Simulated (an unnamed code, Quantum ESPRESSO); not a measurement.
# honeycomb ZnO, 1 layer in a field-effect set-up, part 2 of 7

Wanted: induced charge and band edges of honeycomb ZnO, 1 layer beside a charged plate.

Quantum ESPRESSO 7.5; plane-wave DFT, PBE, GBRV ultrasoft pseudopotentials; geometry by the unnamed code with PAW datasets.

So far: The starting structure; Relaxation with the unnamed code.

## (3) Self-consistent run: neutral sheet, no gate

The neutral sheet is the reference for densities and bands.

Level of this step: plane-wave DFT, PBE, GBRV ultrasoft pseudopotentials (Quantum ESPRESSO 7.5).

The input, g0.in:

```
&control
  prefix = 'g0'
  outdir = './out'
  pseudo_dir = './pseudo'
  calculation = 'scf'
  tprnfor = .true.
  tefield = .true.
  dipfield = .true.
/
&system
  ibrav = 0
  nat = 2
  ntyp = 2
  ecutwfc = 40
  ecutrho = 200
  occupations = 'smearing'
  smearing = 'fd'
  degauss = 0.004
  edir = 3
  emaxpos = 0.251636
  eopreg = 0.01
  eamp = 0.0
  nbnd = 19
/
&electrons
  conv_thr = 1e-07
  mixing_beta = 0.4
  electron_maxstep = 120
  mixing_mode = 'local-TF'
/
ATOMIC_SPECIES
  O   15.9990  o_pbe_v1.2.uspp.F.UPF
  Zn  65.3800  zn_pbe_v1.uspp.F.UPF
CELL_PARAMETERS angstrom
  3.27764991875908 0.00000000000000 -0.00000000000000
  -1.63882495937954 2.83852809435737 -0.00000000000000
  -0.00000000000000 -0.00000000000000 22.00000000000000
ATOMIC_POSITIONS crystal
  O   0.666666666667 0.333333333333 0.500000046269
  Zn  0.333333333333 0.666666666667 0.499999953731
K_POINTS automatic
  12 12 1 0 0 0
```

On the command line:

```
$ OMP_NUM_THREADS=1 mpirun -n 4 pw.x -nk 4 -in g0.in > g0.out
```

Log:

```text
Program PWSCF v.7.5 starts
[citation notice left out]

     Parallel version (MPI & OpenMP), running on       4 processor cores
     Number of MPI processes:                 4
     Threads/MPI process:                     1

     MPI processes distributed on     1 nodes
[...]
Current dimensions of program PWSCF are:
     Max number of different atomic species (ntypx) = 10
     Max number of k-points (npk) =  40000
     Max angular momentum in pseudopotentials (lmaxx) =  4
     Presently no symmetry can be used with electric field

     K-points division:     npool     =       4
     Subspace diagonalization in iterative solution of the eigenvalue problem:
     a serial algorithm will be used

     G-vector sticks info
     --------------------
     sticks:   dense  smooth     PW     G-vecs:    dense   smooth      PW
     Sum         517     421    151                65839    47267    9259

     Using Slab Decomposition

     bravais-lattice index     =            0
     lattice parameter (alat)  =       6.1939  a.u.
     unit-cell volume          =    1381.2588 (a.u.)^3
     number of atoms/cell      =            2
     number of atomic types    =            2
     number of electrons       =        26.00
     number of Kohn-Sham states=           19
     kinetic-energy cutoff     =      40.0000  Ry
     charge density cutoff     =     200.0000  Ry
     scf convergence threshold =      1.0E-07
     mixing beta               =       0.4000
     number of iterations used =            8  local-TF  mixing
     Exchange-correlation= SLA  PW   PBE  PBE
                           (   1   4   3   4   0   0   0)

     celldm(1)=   6.193861  celldm(2)=   0.000000  celldm(3)=   0.000000
     celldm(4)=   0.000000  celldm(5)=   0.000000  celldm(6)=   0.000000

     crystal axes: (cart. coord. in units of alat)
               a(1) = (   1.000000   0.000000  -0.000000 )
               a(2) = (  -0.500000   0.866025  -0.000000 )
               a(3) = (  -0.000000  -0.000000   6.712126 )

     reciprocal axes: (cart. coord. in units 2 pi/alat)
               b(1) = (  1.000000  0.577350  0.000000 )
               b(2) = (  0.000000  1.154701  0.000000 )
               b(3) = (  0.000000  0.000000  0.148984 )

     PseudoPot. # 1 for O  read from file:
     ./pseudo/o_pbe_v1.2.uspp.F.UPF
     Pseudo is Ultrasoft + core correction, Zval =  6.0
     Generated by new atomic code, or converted to UPF format
     Using radial grid of  737 points,  5 beta functions with:
                l(1) =   0
                l(2) =   0
                l(3) =   1
                l(4) =   1
                l(5) =   2
     Q(r) pseudized with  8 coefficients,  rinner =    0.900   0.900   0.900
                                                       0.900   0.900

     PseudoPot. # 2 for Zn read from file:
     ./pseudo/zn_pbe_v1.uspp.F.UPF
     Pseudo is Ultrasoft, Zval = 20.0
     Generated by new atomic code, or converted to UPF format
     Using radial grid of  943 points,  6 beta functions with:
                l(1) =   0
                l(2) =   0
                l(3) =   1
                l(4) =   1
                l(5) =   2
                l(6) =   2
     Q(r) pseudized with  8 coefficients,  rinner =    1.100   1.100   1.100
                                                       1.100   1.100

     atomic species   valence    mass     pseudopotential
     O                 6.00    15.99900     O ( 1.00)
     Zn               20.00    65.38000     Zn( 1.00)

     No symmetry found

   Cartesian axes

     site n.     atom                  positions (alat units)
         1        O      tau(   1) = (   0.5000000   0.2886751   3.3560634  )
         2        Zn     tau(   2) = (  -0.0000000   0.5773503   3.3560628  )

     number of k points=    74  Fermi-Dirac smearing, width (Ry)=  0.0040
                       cart. coord. in units 2pi/alat
        k(    1) = (   0.0000000   0.0000000   0.0000000), wk =   0.0138889
        k(    2) = (   0.0000000   0.0962250   0.0000000), wk =   0.0277778
        k(    3) = (   0.0000000   0.1924501   0.0000000), wk =   0.0277778
        k(    4) = (   0.0000000   0.2886751   0.0000000), wk =   0.0277778
        k(    5) = (   0.0000000   0.3849002   0.0000000), wk =   0.0277778
        k(    6) = (   0.0000000   0.4811252   0.0000000), wk =   0.0277778
        k(    7) = (   0.0000000  -0.5773503   0.0000000), wk =   0.0138889
        k(    8) = (   0.0833333   0.0481125   0.0000000), wk =   0.0277778
        k(    9) = (   0.0833333   0.1443376   0.0000000), wk =   0.0277778
        k(   10) = (   0.0833333   0.2405626   0.0000000), wk =   0.0277778
[...]
k(   74) = (  -0.5000000  -0.8660254   0.0000000), wk =   0.0138889

     Dense  grid:    65839 G-vectors     FFT dimensions: (  27,  27, 192)

     Smooth grid:    47267 G-vectors     FFT dimensions: (  25,  25, 180)

     Initial potential from superposition of free atoms

     starting charge      25.9999, renormalised to      26.0000

     negative rho (up, down):  7.375E-04 0.000E+00

     Adding external electric field

     Computed dipole along edir(3) :
        Dipole               -0.0000 Ry au,         -0.0000 Debye
        Dipole field         -0.0000 Ry au,

        Potential amp.        0.0000 Ry
        Total length         41.1582 bohr

     Starting wfcs are   17 randomized atomic wfcs +    2 random wfcs

     Self-consistent Calculation

     iteration #  1     ecut=    40.00 Ry     beta= 0.40
     Davidson diagonalization with overlap
     ethr =  1.00E-02,  avg # of iterations = 10.1

     negative rho (up, down):  8.080E-05 0.000E+00

     Adding external electric field

     Computed dipole along edir(3) :
        Dipole               -0.0456 Ry au,         -0.1158 Debye
        Dipole field         -0.0004 Ry au,

        Potential amp.        0.0341 Ry
        Total length         41.1582 bohr

     total energy              =    -493.89278921 Ry
     estimated scf accuracy    <       0.56655290 Ry

     iteration #  2     ecut=    40.00 Ry     beta= 0.40
[...]
negative rho (up, down):  9.672E-06 0.000E+00

[...]
Dipole               -0.1033 Ry au,         -0.2626 Debye
[...]
total energy              =    -493.88332742 Ry
     estimated scf accuracy    <       0.00238226 Ry

     iteration #  6     ecut=    40.00 Ry     beta= 0.40
[...]
negative rho (up, down):  1.167E-07 0.000E+00

[...]
Dipole               -0.2139 Ry au,         -0.5438 Debye
[...]
total energy              =    -493.88332768 Ry
     estimated scf accuracy    <       0.00138130 Ry

     iteration #  7     ecut=    40.00 Ry     beta= 0.40
[...]
negative rho (up, down):  7.571E-04 0.000E+00

[...]
Dipole               -0.1804 Ry au,         -0.4586 Debye
[...]
total energy              =    -493.88309106 Ry
     estimated scf accuracy    <       0.00209792 Ry

     iteration #  8     ecut=    40.00 Ry     beta= 0.40
[...]
c_bands:  1 eigenvalues not converged
     c_bands:  1 eigenvalues not converged
[...]
negative rho (up, down):  3.312E-03 0.000E+00

[...]
Dipole               -0.0749 Ry au,         -0.1904 Debye
[...]
total energy              =    -493.88278804 Ry
     estimated scf accuracy    <       0.00092522 Ry

     iteration #  9     ecut=    40.00 Ry     beta= 0.40
[...]
negative rho (up, down):  1.320E-03 0.000E+00

[...]
Dipole               -0.0452 Ry au,         -0.1149 Debye
[...]
total energy              =    -493.88274391 Ry
     estimated scf accuracy    <       0.00026395 Ry

     iteration # 10     ecut=    40.00 Ry     beta= 0.40
[...]
negative rho (up, down):  9.342E-04 0.000E+00

[...]
Dipole               -0.0087 Ry au,         -0.0220 Debye
[...]
total energy              =    -493.88246505 Ry
     estimated scf accuracy    <       0.00185959 Ry

     iteration # 11     ecut=    40.00 Ry     beta= 0.40
[...]
negative rho (up, down):  1.418E-03 0.000E+00

[...]
Dipole               -0.0005 Ry au,         -0.0012 Debye
[...]
total energy              =    -493.88274985 Ry
     estimated scf accuracy    <       0.00004399 Ry

     iteration # 12     ecut=    40.00 Ry     beta= 0.40
[...]
negative rho (up, down):  8.821E-04 0.000E+00

[...]
Dipole               -0.0035 Ry au,         -0.0090 Debye
[...]
total energy              =    -493.88272709 Ry
     estimated scf accuracy    <       0.00003106 Ry

     iteration # 13     ecut=    40.00 Ry     beta= 0.40
[...]
negative rho (up, down):  7.797E-04 0.000E+00

[...]
Dipole               -0.0008 Ry au,         -0.0021 Debye
[...]
total energy              =    -493.88273794 Ry
     estimated scf accuracy    <       0.00001211 Ry

     iteration # 14     ecut=    40.00 Ry     beta= 0.40
[...]
negative rho (up, down):  7.076E-04 0.000E+00

[...]
Dipole               -0.0004 Ry au,         -0.0010 Debye
[...]
total energy              =    -493.88273875 Ry
     estimated scf accuracy    <       0.00000078 Ry

     iteration # 15     ecut=    40.00 Ry     beta= 0.40
[...]
negative rho (up, down):  6.826E-04 0.000E+00

[...]
Dipole               -0.0000 Ry au,         -0.0000 Debye
[...]
total energy              =    -493.88273889 Ry
     estimated scf accuracy    <       0.00000081 Ry

     iteration # 16     ecut=    40.00 Ry     beta= 0.40
[...]
negative rho (up, down):  6.875E-04 0.000E+00

[...]
Dipole               -0.0001 Ry au,         -0.0003 Debye
[...]
End of self-consistent calculation

          k = 0.0000 0.0000 0.0000 (  5951 PWs)   bands (ev):

  -127.3657 -81.7039 -81.4792 -81.4792 -21.0319  -9.7613  -9.7613  -8.3376
    -8.3266  -8.3266  -6.1176  -3.5913  -3.5913  -1.8965   0.8181   1.1778
     1.7755   1.8033   3.1198

          k = 0.0000 0.0962 0.0000 (  5913 PWs)   bands (ev):

  -127.3657 -81.7039 -81.4793 -81.4792 -21.0001  -9.7736  -9.7148  -8.3799
    -8.3294  -8.3293  -5.9999  -3.9895  -3.7106  -1.5041   0.9102   1.3108
     1.9165   1.9170   3.2608

          k = 0.0000 0.1925 0.0000 (  5881 PWs)   bands (ev):

  -127.3657 -81.7038 -81.4797 -81.4793 -20.9122  -9.7931  -9.5806  -8.5051
    -8.3368  -8.3072  -5.6931  -4.7661  -4.0360  -0.7354   1.1724   1.7076
     2.2590   2.3340   3.6595

          k = 0.0000 0.2887 0.0000 (  5891 PWs)   bands (ev):

  -127.3657 -81.7038 -81.4802 -81.4795 -20.7897  -9.7796  -9.3764  -8.6435
    -8.3470  -8.2773  -5.6211  -5.2918  -4.4851   0.1448   1.5638   2.3625
     2.8383   3.0070   4.1775

          k = 0.0000 0.3849 0.0000 (  5909 PWs)   bands (ev):

  -127.3656 -81.7038 -81.4806 -81.4796 -20.6642  -9.6997  -9.1389  -8.7576
    -8.3572  -8.2448  -6.4335  -4.9515  -4.8952   1.0789   2.0223   3.2685
     3.6639   3.8978   4.8988

          k = 0.0000 0.4811 0.0000 (  5902 PWs)   bands (ev):

  -127.3656 -81.7037 -81.4810 -81.4797 -20.5704  -9.5688  -8.9336  -8.8302
    -8.3647  -8.2112  -7.0720  -5.3156  -4.6015   1.9899   2.4540   4.3521
     4.6242   4.7101   5.2329

[...]
the Fermi energy is    -2.7171 ev

!    total energy              =    -493.88273907 Ry
     estimated scf accuracy    <       0.00000002 Ry
     smearing contrib. (-TS)   =      -0.00000000 Ry
     internal energy E=F+TS    =    -493.88273907 Ry

     The total energy is F=E-TS. E is the sum of the following terms:
     one-electron contribution =   -1945.43020239 Ry
     hartree contribution      =     971.60938136 Ry
     xc contribution           =     -49.52715777 Ry
     ewald contribution        =     529.46523973 Ry
     electric field correction =       0.00000000 Ry

     convergence has been achieved in  16 iterations

     negative rho (up, down):  6.875E-04 0.000E+00

     Forces acting on atoms (cartesian axes, Ry/au):

     atom    1 type  1   force =     0.00000260    0.00000076   -0.00009081
     atom    2 type  2   force =    -0.00000260   -0.00000076    0.00009081

     Total force =     0.000128     Total SCF correction =     0.000150
     SCF correction compared to forces is large: reduce conv_thr to get better values

[...]
=------------------------------------------------------------------------------=
   JOB DONE.
=------------------------------------------------------------------------------=
```

Read from the output:

- free energy: -6719.6170 eV
- Fermi energy: -2.717 eV
- dipole along the normal: -6.25e-5 e·Å
- valence top, on the run's zero: -3.591 eV
- conduction bottom, on the run's zero: -1.897 eV
- gap by band count: 1.695 eV

The run needed 16 iterations to bring the estimated error under 1e-07 Ry.

## (4) Density by pp.x

The density shows how far the electrons spill into the vacuum.

The input, g0.rho.in:

```
&inputpp
  prefix = 'g0'
  outdir = './out'
  filplot = 'g0.rho.dat'
  plot_num = 0
/
```

On the command line:

```
$ OMP_NUM_THREADS=1 mpirun -n 4 pp.x -in g0.rho.in > g0.rho.out
```

Log:

```text
[banner, memory and clock lines left out]
Program POST-PROC v.7.5 starts

          URL

     ./out/g0.save/

     IMPORTANT: XC functional enforced from input :
     Exchange-correlation= PBE
                           (   1   4   3   4   0   0   0)
     Any further DFT definition will be discarded
     Please, verify this is what you really want

     negative rho (up, down):  6.875E-04 0.000E+00

     Adding external electric field

     Computed dipole along edir(3) :
        Dipole               -0.0001 Ry au,         -0.0003 Debye
        Dipole field         -0.0000 Ry au,

        Potential amp.        0.0001 Ry
        Total length         41.1582 bohr

     Calling punch_plot, plot_num =   0
     Writing data to file  g0.rho.dat
     Message from routine chdens:
     namelist plot not found or invalid, exiting
```

Read from the output:

```
electrons by integration : 26.00 e
```

Mean over planes. Table of valence density, planar mean by z:

```tsv
z (Å)	valence density, planar mean (e/Å³)
8	2.4e-4
9	0.00463
10	0.109
11	3.95
12	0.109
13	0.00463
14	2.4e-4
```

Valence density in the ca plane at fractional y = 0.333, with atoms of O within 0.2 Å of it. It is the smooth field of the valence electrons, not physical close to the nuclei.

Ten steps, logarithmic in the rise over the least value, from '0' (0.0 e/Å³) to '9' (6.7 e/Å³), each cell a mean:
```
00000000000000000001355532000000000000000000
00000000000000000002478752100000000000000000
00000000000000000012599963100000000000000000
00000000000000000012589863100000000000000000
00000000000000000001367642000000000000000000
00000000000000000001234421000000000000000000
00000000000000000001233321000000000000000000
00000000000000000001233321000000000000000000
00000000000000000001233321000000000000000000
```
Columns run along c (16.0 Å, from fractional 0.14 to 0.86 of the cell), rows up along a (3.3 Å). Atoms in or near the plane, at fractional coordinates: O at (0.50, 0.67).

## (5) Potential by pp.x

The neutral sheet's potential is written as the reference.

The input, g0.pot.in:

```
&inputpp
  prefix = 'g0'
  outdir = './out'
  filplot = 'g0.pot.dat'
  plot_num = 11
/
```

On the command line:

```
$ OMP_NUM_THREADS=1 mpirun -n 4 pp.x -in g0.pot.in > g0.pot.out
```

[end of part 2 of 7]

[Logs are printed without paths, hosts, clocks, repeated set-up lines and the standing remarks that a program may print on its own settings, such as how far it seeks lower states.]

[Hosts, paths, dates, database ids (printed as entryN), source tags and the programs' standing remarks are cut or masked in the printed files.]

[Maps of the electrostatic potential energy from the unnamed code leave out the sawtooth potential of an applied field or a dipole correction, so their vacuum need not be flat; planar profiles and work functions include it.]
